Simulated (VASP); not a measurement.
**LaAs in VASP: one cell, several levels of theory**

Aim: gap, levels, forces and stress of LaAs built on the zincblende prototype, under +3.3 % biaxial strain in x and y, z held at fixed geometry. Runs: PBE, r2SCAN. This is a trial cell built on a prototype, not taken from a measured structure, and it needn't be the compound's ground state.

The runs shown are made with VASP 6.6.1. PAW datasets, plane waves. (Calculated; spin-unpolarised; the phase may be known or hypothetical.)

### Step 1. The cell

The cell comes from an earlier relaxation with r2SCAN in another program, then strained, with the atoms relaxed again.

Space group I-4m2 (No. 119), tetragonal; conventional cell a = 4.966 Å, c = 6.800 Å, 41.92 Å³ an atom. Around La lie 4 As at 3.01 Å; around As lie 4 La at 3.01 Å.

Coordinates:

```xyz
2
Lattice="0.0000 3.5113 3.4001 3.5113 0.0000 3.4001 3.5113 3.5113 0.0000" Properties=species:S:1:pos:R:3 pbc="T T T"
La    0.0000    0.0000    0.0000
As    1.7557    1.7557    1.7001
```

### Step 2. Single point with PBE

Contents of INCAR:

```
ENCUT = 520.000000
SIGMA = 0.020000
EDIFF = 1.00e-07
GGA = PE
PREC = Accurate
IBRION = -1
ISIF = 2
ISMEAR = -1
NBANDS = 15
NELM = 120
NSW = 0
LASPH = .TRUE.
LCHARG = .TRUE.
LELF = .TRUE.
LWAVE = .FALSE.
LREAL = .FALSE.
```

Contents of KPOINTS:

```
KPOINTS created by Atomic Simulation Environment
0
Gamma
6 6 6
0 0 0
```

Contents of KPOINTS_OPT:

```
special points
7
Reciprocal
0.0000000000 0.0000000000 0.0000000000 1
-0.5000000000 -0.5000000000 0.0000000000 1
-0.3750000000 -0.3750000000 0.2500000000 1
-0.3750000000 0.0000000000 0.3750000000 1
0.0000000000 0.0000000000 0.5000000000 1
-0.5000000000 -0.2500000000 0.2500000000 1
0.2500000000 -0.2500000000 -0.5000000000 1
```

Contents of POSCAR:

```
La As
 1.0000000000000000
     0.0000000000000000    3.5113158623000000    3.4001315603000002
     3.5113158623000000    0.0000000000000000    3.4001315603000002
     3.5113158623000000    3.5113158623000000    0.0000000000000000
 La  As
   1   1
Cartesian
  0.0000000000000000  0.0000000000000000  0.0000000000000000
  1.7556579311500005  1.7556579311500005  1.7000657801500001
```

The run uses the recommended PBE PAW datasets (16 valence electrons a neutral cell).

Command:

```console
$ mpirun -np 1 vasp_std
```

### Step 3. r2SCAN

Contents of INCAR:

```
ENCUT = 520.000000
SIGMA = 0.010000
EDIFF = 1.00e-07
ALGO = Normal
METAGGA = R2SCAN
PREC = Accurate
IBRION = -1
ISIF = 2
ISMEAR = 0
NBANDS = 15
NELM = 120
NSW = 0
LASPH = .TRUE.
LCHARG = .TRUE.
LELF = .TRUE.
LWAVE = .FALSE.
LREAL = .FALSE.
```

KPOINTS is that of step 2.

KPOINTS_OPT is that of step 2.

POSCAR is that of step 2.

**Question.** What will these runs give? Wanted: for each run, gap; pressure.

As calculated:

| level | gap (eV) | pressure (GPa) |
| --- | --- | --- |
| PBE | 1.41 | -2.29 |
| r2SCAN | 1.66 | -2.62 |

What this shows: The gap runs from 1.41 eV (PBE) to 1.66 eV (r2SCAN). Spin-orbit coupling is left out, though the cell holds La (Z = 57); in an element this heavy it can shift bands and gaps by tenths of an eV.

Wall times with 2 atoms in the input: PBE single point, 69 s; r2SCAN single point, 3.5 min. They ran on one MPI rank of Intel Xeon Platinum 8488C. This isn't a like-for-like benchmark. The hosts were shared with other jobs, which can slow a run.
